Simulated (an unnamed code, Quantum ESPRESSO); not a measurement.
# Band line-up of the AlN/GaN(110) superlattice, 5 + 5 layers, a = 4.385 Å, part 2 of 7

How do the band edges meet in the AlN/GaN(110) superlattice, 5 + 5 layers, a = 4.385 Å?

Quantum ESPRESSO 7.5; plane-wave DFT, LDA, GBRV ultrasoft pseudopotentials; cross-check by the unnamed code with PAW datasets.

So far. Step 3 (Self-consistent run of bulk AlN): The run needed 9 iterations to bring the estimated error under 1e-07 Ry.

**4. Band structure of bulk AlN**

The density is frozen and the levels are solved along a path.

Contents of a.bands.in:

```
&control
  prefix = 'a.bands'
  outdir = './out'
  pseudo_dir = './pseudo'
  calculation = 'bands'
/
&system
  ibrav = 0
  nat = 4
  ntyp = 2
  ecutwfc = 40
  ecutrho = 200
  occupations = 'smearing'
  smearing = 'fd'
  degauss = 0.002
  nbnd = 16
/
&electrons
  conv_thr = 1e-07
  mixing_beta = 0.5
  electron_maxstep = 120
/
ATOMIC_SPECIES
  Al  26.9815  al_lda_v1.uspp.F.UPF
  N   14.0070  n_lda_v1.2.uspp.F.UPF
CELL_PARAMETERS angstrom
  4.38500000000000 0.00000000000000 0.00000000000000
  0.00000000000000 3.10066323550301 0.00000000000000
  0.00000000000000 0.00000000000000 3.10066323550301
ATOMIC_POSITIONS crystal
  Al  0.000000000000 0.000000000000 0.000000000000
  N   0.250000000000 0.500000000000 0.000000000000
  Al  0.500000000000 0.500000000000 0.500000000000
  N   0.750000000000 0.000000000000 0.500000000000
K_POINTS crystal_b
6
  0.0000000000 0.0000000000 0.0000000000 20
  1.0000000000 0.0000000000 0.0000000000 1
  0.0000000000 0.0000000000 0.0000000000 20
  0.5000000000 0.0000000000 0.5000000000 1
  0.0000000000 0.0000000000 0.0000000000 20
  0.0000000000 0.5000000000 0.5000000000 1
```

On the command line:

```sh
> cp -r out/a.save out/a.bands.save
> cp out/a.xml out/a.bands.xml
> OMP_NUM_THREADS=1 mpirun -n 2 pw.x -nk 2 -in a.bands.in > a.bands.out
```

The log of the run:

```text
[banner, memory and clock lines left out]
Program PWSCF v.7.5 starts

          URL

     Atomic positions and unit cell read from directory:
     ./out/a.bands.save/

     Found identity + ( -0.5000 -0.5000 -0.5000) symmetry
     This is a supercell, fractional translations are disabled
     Message from routine setup:
     using ibrav=0 with symmetry is DISCOURAGED, use correct ibrav instead

     G-vector sticks info

     bravais-lattice index     =            0
     lattice parameter (alat)  =       8.2864  a.u.
     unit-cell volume          =     284.4955 (a.u.)^3
     number of atoms/cell      =            4
     number of atomic types    =            2
     number of electrons       =        16.00
     number of Kohn-Sham states=           16
     kinetic-energy cutoff     =      40.0000  Ry
     charge density cutoff     =     200.0000  Ry
     Exchange-correlation= SLA  PZ   NOGX NOGC
                           (   1   1   0   0   0   0   0)

     celldm(1)=   8.286449  celldm(2)=   0.000000  celldm(3)=   0.000000
     celldm(4)=   0.000000  celldm(5)=   0.000000  celldm(6)=   0.000000

     crystal axes: (cart. coord. in units of alat)
               a(1) = (   1.000000   0.000000   0.000000 )
               a(2) = (   0.000000   0.707107   0.000000 )
               a(3) = (   0.000000   0.000000   0.707107 )

     reciprocal axes: (cart. coord. in units 2 pi/alat)
               b(1) = (  1.000000  0.000000  0.000000 )
               b(2) = (  0.000000  1.414214  0.000000 )
               b(3) = (  0.000000  0.000000  1.414214 )

     PseudoPot. # 1 for Al read from file:
     ./pseudo/al_lda_v1.uspp.F.UPF
     Pseudo is Ultrasoft + core correction, Zval =  3.0
     Generated by new atomic code, or converted to UPF format
     Using radial grid of  893 points,  3 beta functions with:
                l(1) =   0
                l(2) =   1
                l(3) =   2
     Q(r) pseudized with  8 coefficients,  rinner =    0.900   0.900   0.900
                                                       0.900   0.900

     PseudoPot. # 2 for N  read from file:
     ./pseudo/n_lda_v1.2.uspp.F.UPF
     Pseudo is Ultrasoft + core correction, Zval =  5.0
     Generated by new atomic code, or converted to UPF format
     Using radial grid of  729 points,  4 beta functions with:
                l(1) =   0
                l(2) =   0
                l(3) =   1
                l(4) =   1
     Q(r) pseudized with  8 coefficients,  rinner =    0.900   0.900   0.900

     atomic species   valence    mass     pseudopotential
     Al                3.00    26.98150     Al( 1.00)
     N                 5.00    14.00700     N ( 1.00)

      8 Sym. Ops. (no inversion) found

   Cartesian axes

     site n.     atom                  positions (alat units)
         1        Al     tau(   1) = (   0.0000000   0.0000000   0.0000000  )
         2        N      tau(   2) = (   0.2500000   0.3535534   0.0000000  )
         3        Al     tau(   3) = (   0.5000000   0.3535534   0.3535534  )
         4        N      tau(   4) = (   0.7500000   0.0000000   0.3535534  )

     number of k points=    63  Fermi-Dirac smearing, width (Ry)=  0.0020
                       cart. coord. in units 2pi/alat
        k(    1) = (   0.0000000   0.0000000   0.0000000), wk =   0.0317460
        k(    2) = (   0.0500000   0.0000000   0.0000000), wk =   0.0317460
        k(    3) = (   0.1000000   0.0000000   0.0000000), wk =   0.0317460
        k(    4) = (   0.1500000   0.0000000   0.0000000), wk =   0.0317460
        k(    5) = (   0.2000000   0.0000000   0.0000000), wk =   0.0317460
        k(    6) = (   0.2500000   0.0000000   0.0000000), wk =   0.0317460
        k(    7) = (   0.3000000   0.0000000   0.0000000), wk =   0.0317460
        k(    8) = (   0.3500000   0.0000000   0.0000000), wk =   0.0317460
        k(    9) = (   0.4000000   0.0000000   0.0000000), wk =   0.0317460
        k(   10) = (   0.4500000   0.0000000   0.0000000), wk =   0.0317460
        k(   11) = (   0.5000000   0.0000000   0.0000000), wk =   0.0317460
        k(   12) = (   0.5500000   0.0000000   0.0000000), wk =   0.0317460
        k(   13) = (   0.6000000   0.0000000   0.0000000), wk =   0.0317460
        k(   14) = (   0.6500000   0.0000000   0.0000000), wk =   0.0317460
        k(   15) = (   0.7000000   0.0000000   0.0000000), wk =   0.0317460
        k(   16) = (   0.7500000   0.0000000   0.0000000), wk =   0.0317460
        k(   17) = (   0.8000000   0.0000000   0.0000000), wk =   0.0317460
        k(   18) = (   0.8500000   0.0000000   0.0000000), wk =   0.0317460
        k(   19) = (   0.9000000   0.0000000   0.0000000), wk =   0.0317460
        k(   20) = (   0.9500000   0.0000000   0.0000000), wk =   0.0317460
        k(   21) = (   1.0000000   0.0000000   0.0000000), wk =   0.0317460
        k(   22) = (   0.0000000   0.0000000   0.0000000), wk =   0.0317460
        k(   23) = (   0.0250000   0.0000000   0.0353553), wk =   0.0317460
        k(   24) = (   0.0500000   0.0000000   0.0707107), wk =   0.0317460
        k(   25) = (   0.0750000   0.0000000   0.1060660), wk =   0.0317460
        k(   26) = (   0.1000000   0.0000000   0.1414214), wk =   0.0317460
        k(   27) = (   0.1250000   0.0000000   0.1767767), wk =   0.0317460
        k(   28) = (   0.1500000   0.0000000   0.2121320), wk =   0.0317460
        k(   29) = (   0.1750000   0.0000000   0.2474874), wk =   0.0317460
        k(   30) = (   0.2000000   0.0000000   0.2828427), wk =   0.0317460
        k(   31) = (   0.2250000   0.0000000   0.3181981), wk =   0.0317460
        k(   32) = (   0.2500000   0.0000000   0.3535534), wk =   0.0317460
        k(   33) = (   0.2750000   0.0000000   0.3889087), wk =   0.0317460
        k(   34) = (   0.3000000   0.0000000   0.4242641), wk =   0.0317460
        k(   35) = (   0.3250000   0.0000000   0.4596194), wk =   0.0317460
        k(   36) = (   0.3500000   0.0000000   0.4949747), wk =   0.0317460
        k(   37) = (   0.3750000   0.0000000   0.5303301), wk =   0.0317460
        k(   38) = (   0.4000000   0.0000000   0.5656854), wk =   0.0317460
        k(   39) = (   0.4250000   0.0000000   0.6010408), wk =   0.0317460
        k(   40) = (   0.4500000   0.0000000   0.6363961), wk =   0.0317460
        k(   41) = (   0.4750000   0.0000000   0.6717514), wk =   0.0317460
        k(   42) = (   0.5000000   0.0000000   0.7071068), wk =   0.0317460
        k(   43) = (   0.0000000   0.0000000   0.0000000), wk =   0.0317460
        k(   44) = (   0.0000000   0.0353553   0.0353553), wk =   0.0317460
        k(   45) = (   0.0000000   0.0707107   0.0707107), wk =   0.0317460
        k(   46) = (   0.0000000   0.1060660   0.1060660), wk =   0.0317460
[...]
-8.1254  -5.5921   1.7810   4.3108   4.8246   5.7370   6.4931   6.4931
    10.3266  11.2891  15.2368  18.2767  18.7876  18.7876  19.6708  21.4002

          k = 0.1250 0.0000 0.1768 (  1217 PWs)   bands (ev):

    -8.0434  -5.6344   1.8605   4.1532   4.8824   5.3684   6.4646   6.4646
    10.5976  11.5629  15.4504  18.0987  18.8286  18.8286  19.4451  21.1801

          k = 0.1500 0.0000 0.2121 (  1203 PWs)   bands (ev):

    -7.9447  -5.6819   1.9255   4.0212   4.9514   4.9702   6.4318   6.4318
    10.8989  11.8434  15.6853  17.9073  18.8462  18.8462  19.1774  20.9190

          k = 0.1750 0.0000 0.2475 (  1209 PWs)   bands (ev):

    -7.8303  -5.7329   1.9545   3.9429   4.5538   5.0303   6.3957   6.3957
    11.2232  12.1181  15.9192  17.7112  18.8250  18.8250  18.8894  20.6229

          k = 0.2000 0.0000 0.2828 (  1208 PWs)   bands (ev):

    -7.7015  -5.7856   1.9296   3.9405   4.1282   5.1181   6.3574   6.3574
    11.5655  12.3781  16.1179  17.5169  18.6139  18.7567  18.7567  20.2998

          k = 0.2250 0.0000 0.3182 (  1208 PWs)   bands (ev):

    -7.5599  -5.8384   1.8473   3.7004   4.0201   5.2130   6.3179   6.3179
    11.9225  12.6168  16.2333  17.3295  18.3946  18.6439  18.6440  19.9585

          k = 0.2500 0.0000 0.3536 (  1209 PWs)   bands (ev):

    -7.4076  -5.8897   1.7200   3.2767   4.1699   5.3133   6.2782   6.2783
    12.2911  12.8298  16.2173  17.1521  18.2715  18.4983  18.4983  19.6083

          k = 0.2750 0.0000 0.3889 (  1217 PWs)   bands (ev):

    -7.2469  -5.9385   1.5662   2.8629   4.3706   5.4168   6.2394   6.2394
    12.6683  13.0148  16.0627  16.9869  18.2439  18.3342  18.3342  19.2588

          k = 0.3000 0.0000 0.4243 (  1219 PWs)   bands (ev):

    -7.0811  -5.9838   1.4024   2.4647   4.6037   5.5211   6.2023   6.2024
    13.0488  13.1714  15.8139  16.8349  18.1650  18.1650  18.2638  18.9187

          k = 0.3250 0.0000 0.4596 (  1210 PWs)   bands (ev):

    -6.9137  -6.0248   1.2407   2.0880   4.8536   5.6235   6.1678   6.1678
    13.3005  13.4213  15.5310  16.6971  18.0006  18.0006  18.2788  18.5966

          k = 0.3500 0.0000 0.4950 (  1213 PWs)   bands (ev):

    -6.7495  -6.0610   1.0894   1.7390   5.1072   5.7211   6.1365   6.1365
    13.4044  13.7584  15.2765  16.5742  17.8484  17.8484  18.2568  18.3002

          k = 0.3750 0.0000 0.5303 (  1209 PWs)   bands (ev):

    -6.5937  -6.0920   0.9543   1.4246   5.3523   5.8108   6.1090   6.1090
    13.4860  13.9891  15.1430  16.4669  17.7135  17.7135  18.0364  18.1840

          k = 0.4000 0.0000 0.5657 (  1206 PWs)   bands (ev):

    -6.4525  -6.1175   0.8393   1.1521   5.5770   5.8897   6.0859   6.0859
    13.5481  14.0205  15.2361  16.3765  17.5995  17.5995  17.8113  18.0573

          k = 0.4250 0.0000 0.6010 (  1210 PWs)   bands (ev):

    -6.3327  -6.1375   0.7473   0.9292   5.7693   5.9546   6.0675   6.0675
    13.5935  13.9095  15.5040  16.3042  17.5087  17.5087  17.6302  17.8822

          k = 0.4500 0.0000 0.6364 (  1210 PWs)   bands (ev):

    -6.2408  -6.1518   0.6803   0.7632   5.9174   6.0031   6.0541   6.0541
    13.6243  13.7768  15.8196  16.2513  17.4428  17.4428  17.4976  17.6757

          k = 0.4750 0.0000 0.6718 (  1220 PWs)   bands (ev):

    -6.1830  -6.1604   0.6396   0.6607   6.0112   6.0331   6.0460   6.0460
    13.6422  13.6819  16.0910  16.2191  17.4029  17.4029  17.4167  17.4802

          k = 0.5000 0.0000 0.7071 (  1220 PWs)   bands (ev):

    -6.1632  -6.1632   0.6260   0.6260   6.0433   6.0433   6.0433   6.0433
    13.6481  13.6481  16.2083  16.2083  17.3895  17.3895  17.3895  17.3895

          k = 0.0000 0.0000 0.0000 (  1229 PWs)   bands (ev):

    -8.2738  -5.5084   1.5886   4.7189   4.7189   6.5476   6.5476   6.5476
     9.7634  10.6423  14.8172  18.6560  18.6560  18.6560  20.0509  21.8023

          k = 0.0000 0.0354 0.0354 (  1229 PWs)   bands (ev):

    -8.2613  -5.5069   1.6023   4.6895   4.6901   6.4871   6.5336   6.5336
     9.8237  10.7080  14.8637  18.6117  18.6743  18.6743  20.0297  21.7140

          k = 0.0000 0.0707 0.0707 (  1225 PWs)   bands (ev):

    -8.2239  -5.5025   1.6431   4.6060   4.6068   6.3173   6.4921   6.4921
     9.9979  10.8919  15.0003  18.4838  18.7287  18.7287  19.9664  21.4609

          k = 0.0000 0.1061 0.1061 (  1213 PWs)   bands (ev):

    -8.1620  -5.4955   1.7108   4.4725   4.4855   6.0654   6.4249   6.4250
    10.2688  11.1624  15.2195  18.2854  18.8173  18.8173  19.8615  21.0744

          k = 0.0000 0.1414 0.1414 (  1205 PWs)   bands (ev):

    -8.0761  -5.4867   1.8045   4.2983   4.3433   5.7598   6.3351   6.3351
    10.6133  11.4829  15.5096  18.0340  18.9375  18.9375  19.7155  20.5949

          k = 0.0000 0.1768 0.1768 (  1211 PWs)   bands (ev):

    -7.9670  -5.4769   1.9231   4.0935   4.1972   5.4230   6.2260   6.2261
    11.0055  11.8175  15.8567  17.7489  19.0857  19.0857  19.5286  20.0642

          k = 0.0000 0.2121 0.2121 (  1209 PWs)   bands (ev):

    -7.8359  -5.4671   2.0651   3.8683   4.0610   5.0705   6.1020   6.1020
    11.4172  12.1298  16.2450  17.4500  19.2582  19.2582  19.3010  19.3912

          k = 0.0000 0.2475 0.2475 (  1210 PWs)   bands (ev):

    -7.6842  -5.4581   2.2275   3.6331   3.9453   4.7128   5.9671   5.9671
    11.8153  12.3793  16.6580  17.1580  18.7432  19.0166  19.0338  19.4512

          k = 0.0000 0.2828 0.2828 (  1210 PWs)   bands (ev):

    -7.5137  -5.4510   2.4051   3.3992   3.8577   4.3569   5.8257   5.8257
    12.1583  12.5217  16.8895  17.0770  18.2329  18.5911  18.7312  19.6610

          k = 0.0000 0.3182 0.3182 (  1202 PWs)   bands (ev):

    -7.3266  -5.4464   2.5822   3.1866   3.8031   4.0074   5.6817   5.6817
    12.3964  12.5205  16.6428  17.4730  17.9040  18.3018  18.4103  19.8836

          k = 0.0000 0.3536 0.3536 (  1208 PWs)   bands (ev):

    -7.1258  -5.4448   2.6831   3.0736   3.6680   3.7846   5.5388   5.5388
    12.3677  12.4825  16.3942  17.7098  17.7922  18.1982  18.1995  20.1153

          k = 0.0000 0.3889 0.3889 (  1202 PWs)   bands (ev):

    -6.9146  -5.4464   2.5823   3.1866   3.3414   3.8031   5.4004   5.4005
    12.0918  12.3964  16.1341  17.4730  17.8809  18.3018  18.4103  20.3521

          k = 0.0000 0.4243 0.4243 (  1222 PWs)   bands (ev):

    -6.6972  -5.4510   2.4051   3.0301   3.3992   3.8577   5.2694   5.2694
    11.7403  12.1583  15.8771  17.0770  18.1087  18.5911  18.7312  20.5895

          k = 0.0000 0.4596 0.4596 (  1226 PWs)   bands (ev):

    -6.4787  -5.4581   2.2275   2.7372   3.6331   3.9453   5.1484   5.1484
    11.3590  11.8153  15.6382  16.6580  18.4143  19.0166  19.0338  20.8227

          k = 0.0000 0.4950 0.4950 (  1228 PWs)   bands (ev):

    -6.2649  -5.4671   2.0651   2.4659   3.8683   4.0610   5.0394   5.0394
    10.9825  11.4172  15.4251  16.2450  18.7525  19.3010  19.5238  21.0459

          k = 0.0000 0.5303 0.5303 (  1230 PWs)   bands (ev):

    -6.0628  -5.4769   1.9232   2.2208   4.0935   4.1972   4.9444   4.9444
    10.6351  11.0055  15.2417  15.8567  19.0908  19.5286  20.0642  21.2529

          k = 0.0000 0.5657 0.5657 (  1232 PWs)   bands (ev):

    -5.8803  -5.4867   1.8045   2.0070   4.2983   4.3433   4.8647   4.8647
    10.3335  10.6133  15.0900  15.5096  19.4042  19.7156  20.5949  21.4367

          k = 0.0000 0.6010 0.6010 (  1232 PWs)   bands (ev):

    -5.7259  -5.4955   1.7108   1.8308   4.4725   4.4855   4.8015   4.8015
    10.0892  10.2688  14.9711  15.2195  19.6721  19.8616  21.0744  21.5900

          k = 0.0000 0.6364 0.6364 (  1240 PWs)   bands (ev):

    -5.6079  -5.5025   1.6431   1.6986   4.6060   4.6068   4.7558   4.7558
     9.9098   9.9979  14.8857  15.0003  19.8775  19.9664  21.4609  21.7057

          k = 0.0000 0.6718 0.6718 (  1240 PWs)   bands (ev):

    -5.5338  -5.5069   1.6023   1.6165   4.6895   4.6901   4.7281   4.7282
     9.8003   9.8237  14.8343  14.8637  20.0068  20.0297  21.7140  21.7778

          k = 0.0000 0.7071 0.7071 (  1240 PWs)   bands (ev):

    -5.5084  -5.5084   1.5886   1.5886   4.7189   4.7189   4.7189   4.7189
     9.7634   9.7634  14.8172  14.8172  20.0509  20.0509  21.8023  21.8023

     XML data file, pseudopotentials, collected wavefunctions

```

Numbers from this step:

| Item | Value |
| --- | --- |
| valence top, on the run's zero | 6.548 eV |
| conduction bottom, on the run's zero | 9.763 eV |
| gap by band count | 3.216 eV |

Band numbers count within the set of bands kept for display; the cell holds two formula units, so the X point along 001 folds onto the zone centre. The electronic bands at the labelled points (eV, zero at the Fermi level, which the smearing puts inside the gap; v1 is the highest filled band, c1 the lowest empty one):

```csv
point,v4,v3,v2,v1,c1,c2,c3,c4
L,-2.58,-2.58,-2.58,-2.58,5.02,5.02,7.58,7.58
halfway,-4.46,-3.31,-2.35,-2.35,3.67,4.20,7.59,8.53
Γ,-3.91,-2.08,-2.08,-2.08,1.14,2.02,6.19,10.03
halfway,-4.96,-4.84,-3.09,-3.09,3.74,3.86,7.77,9.08
X,-3.91,-3.91,-3.91,-3.91,1.14,1.14,6.19,6.19
```

The electronic bands as a text plot (rows in eV, shown from -8.0 to 6.2 only):

```
    5.9 |                         ++                            +
    5.3 |++++++++
    4.7 |  +++++++++
    4.1 |           ++++                      +++++
    3.5 |            ++++++                +++++++++++
    2.9 |               +  +++          ++++++      +++++
    2.3 |                +++  ++++  ++++  +            +++
    1.8 |                   ++++  ++   +++               ++++
    1.2 |                       +++++++                      ++++
    0.6 |
    0.0 |
   -0.6 |
   -1.2 |
   -1.8 |                        ***
   -2.4 |*************************  **********
   -3.0 |  **********       **          ***   ******
   -3.6 |      ****  ***********           **       *********
   -4.2 |          **    **  **************  ***         ********
   -4.7 |            ********             ****************
   -5.3 |            **                       ********
   -5.9 |          **                         ***********
   -6.5 |        **    ******             ****        *******
   -7.1 |      ********      *************                *******
   -7.7 |********
         L                        Γ                             X
```

**5. Potential by pp.x of bulk AlN**

plot_num = 11 writes the bare and Hartree potential, whose mean serves as the common reference.

Contents of a.pot.in:

```
&inputpp
  prefix = 'a'
  outdir = './out'
  filplot = 'a.pot.dat'
  plot_num = 11
/
```

On the command line:

```sh
> OMP_NUM_THREADS=1 mpirun -n 2 pp.x -in a.pot.in > a.pot.out
```

The log of the run:

```text
[banner, memory and clock lines left out]
Program POST-PROC v.7.5 starts

          URL

     ./out/a.save/

     IMPORTANT: XC functional enforced from input :
     Exchange-correlation= PZ
                           (   1   1   0   0   0   0   0)
     Any further DFT definition will be discarded
     Please, verify this is what you really want

     Calling punch_plot, plot_num =  11
     Writing data to file  a.pot.dat
     Message from routine chdens:
     namelist plot not found or invalid, exiting
```

Electrostatic potential energy of an electron; zero at the Fermi level, which the smearing puts inside the gap. Table of potential energy, planar mean by z:

```csv
z (Å),"potential energy, planar mean (eV)"
0.00,-12.3
0.11,-11.6
0.23,-9.99
0.46,-5.64
0.57,-4.03
0.69,-3.10
0.80,-2.91
1.03,-4.75
1.15,-6.67
1.26,-8.92
1.38,-10.9
1.61,-12.1
1.72,-10.9
1.84,-8.92
1.95,-6.67
2.18,-3.48
2.30,-2.91
2.41,-3.10
2.53,-4.03
2.76,-7.79
2.87,-9.99
2.99,-11.6
```

**6. Planar and running averages of bulk AlN**

A running mean over one period damps the atomic wiggles and leaves the mean of this pseudopotential's potential.

Contents of a.avg.in:

```
1
a.pot.dat
1.0
40
3
5.8594043198
```

On the command line:

```sh
> OMP_NUM_THREADS=1 average.x < a.avg.in > a.avg.out
```

The log of the run:

```text
[banner, memory and clock lines left out]
Program AVERAGE v.7.5 starts

          URL

     Reading header from file  a.pot.dat
     Reading data from file  a.pot.dat
     Output written to file avg.dat

[...]
```

Read from the output:

```
average.x's running mean over the crystal, on the run's own zero                  : 1.360 eV
mean potential by an exact Fourier window over the crystal, on the run's own zero : 1.360 eV
```

Electrostatic potential energy of an electron; zero at the Fermi level, which the smearing puts inside the gap; window 3.1007 Å. The potential energy, running mean by z:

```csv
z (Å),"potential energy, running mean (eV)"
0.00,-7.14
0.08,-7.14
0.16,-7.17
0.23,-7.20
0.31,-7.23
0.39,-7.27
0.47,-7.31
0.54,-7.34
0.62,-7.36
0.70,-7.37
0.85,-7.37
0.93,-7.36
1.01,-7.34
1.09,-7.31
1.16,-7.27
1.24,-7.23
1.32,-7.20
1.40,-7.17
1.47,-7.14
1.55,-7.14
1.63,-7.14
1.71,-7.17
1.78,-7.20
1.86,-7.23
1.94,-7.27
2.02,-7.31
2.09,-7.34
2.17,-7.36
2.33,-7.38
2.40,-7.37
2.48,-7.36
2.56,-7.34
2.64,-7.31
2.71,-7.27
2.79,-7.23
2.87,-7.20
2.95,-7.17
3.02,-7.14
```

In a crystal the running mean should be flat; that of average.x keeps a ripple of 0.24 eV. The line-up therefore uses an exact Fourier window on the same potential.

[end of part 2 of 7]

[Logs are printed without paths, hosts, clocks, repeated set-up lines and the standing remarks that a program may print on its own settings, such as how far it seeks lower states.]

[Hosts, paths, dates, database ids (printed as entryN), source tags and the programs' standing remarks are cut or masked in the printed files.]

[Maps of the electrostatic potential energy from the unnamed code leave out the sawtooth potential of an applied field or a dipole correction, so their vacuum need not be flat; planar profiles and work functions include it.]
